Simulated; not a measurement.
A generator proposed this cell of KRb₂Au.

```yaml
crystal:
  lattice:
    - [4.32312, 0.00000, 0.00000]
    - [0.00000, 6.23346, 0.00000]
    - [0.00000, 0.00000, 4.32111]
  atoms:
    - { symbol: K, position: [0.00000, 0.00000, 0.95785] }
    - { symbol: Rb, position: [0.00000, 0.50000, 0.94624] }
    - { symbol: Rb, position: [0.50000, 0.00000, 0.53388] }
    - { symbol: Au, position: [0.50000, 0.50000, 0.56202] }
```

Computed with DFT PBE, scalar-relativistic, plane waves, PAW. Cutoff 420 eV; k points 4×4×4 on the computed 4-atom cell (Γ-centred); Gaussian smearing, width 0.10 eV; no spin polarisation.

Energies over the elements count from the elements' standard structures at the same level, with no fitted energy shifts.

Task: How far from equilibrium is it?

Result: The pressure is 15.7 GPa (the mean over three directions, positive in compression), the largest force is 2.35 eV/Å, and the energy is +0.98 eV/atom against the elements. The shortest distance is 2.73 Å.

Task: How much does it gain on relaxing, and where does it end?

Result: Relaxing gains about 1.0 eV/atom (the start's value is from the coarse mesh, so the gain is rough) in 22 ionic steps and ends at −0.04 eV/atom on the finer mesh. The symmetry goes from Pmm2 (No. 25) to P4/mmm (No. 123). The volume per atom grows by 70.4 %, from 29.1 to 49.6 Å³. The shortest distance goes from 2.73 Å (Rb–Au) to 4.08 Å (K–Rb and Rb–Au). Conventional cell: a = 5.972 Å, c = 5.564 Å. K is surrounded by 8 Rb at 4.08 Å and 4 Au at 4.22 Å; Rb has 4 Au at 4.08 Å, 4 K at 4.08 Å and 4 Rb at 4.22 Å; around Au lie 8 Rb at 4.08 Å and 4 K at 4.22 Å.

The last run used an 8×8×8 mesh for its 4-atom cell and Gaussian smearing of 0.10 eV. The k mesh leaves some 4 meV/atom of noise in the energy of each metallic cell. These runs have no spin–orbit coupling, which can matter for Au. The relaxation can't lower the symmetry of the start. A structure relaxed within its symmetry needn't be a true minimum.

Wall time of the runs with 4 atoms in the input, where recorded: PBE single point, 14 s; PBE cell relaxation (2 runs), 2.8 to 5.6 min each. They ran on one thread of Arm Neoverse N1. Launch command: `dft run input.yaml --threads 1 --pin off --max-ram 2560MiB --backend cpu --events-out ev --progress --plain --runs-dir out`. Each time covers all that its run computed. The hosts were shared with other jobs. The program was a development build.
